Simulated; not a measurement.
The cell below belongs to a search over invented structures; it isn't taken from experiment.

Input and command of a plane-wave DFT calculation:

```yaml
crystal:
  lattice:
    - [-2.5862114642, 2.7001769955, 5.6056450337]
    - [2.5862114642, -2.7001769955, 5.6056450337]
    - [2.5862114642, 2.7001769955, -5.6056450337]
  atoms:
    - { symbol: Ba, position: [0.3098982399, 0.8098982399, 0.5] }
    - { symbol: Ba, position: [0.6901017601, 0.1901017601, 0.5] }
    - { symbol: Te, position: [0.0, 0.0, 0.0] }
    - { symbol: Mo, position: [0.301142983, 0.5, 0.801142983], spin: 1.0 }
    - { symbol: Mo, position: [0.698857017, 0.5, 0.198857017], spin: 1.0 }
basis:
  ecutwfc: 420
kpoints:
  mp_grid: { grid: [6, 6, 6] }
hamiltonian:
  xc: pbe
scf:
  occupations: { method: gaussian, width: 0.1 }
  lower_state_search: "off"
output:
  forces: true
  stress: true
  eigenvalues: true
  populations: true
magnetization:
  spin_polarized: true
```

```bash
dft run input.yaml --threads 1 --pin off --max-ram 2560MiB --backend cpu --events-out ev --progress --plain --runs-dir out
```

Processor: Arm Neoverse V1, 1 thread, on a host shared with other jobs.

How long does it run, and how much memory does it take?

About 88 s, peak memory 0.74 GiB. It solves 40 bands at 46 k points (after reduction by symmetry) with about 3039 plane waves, in 18 SCF iterations.
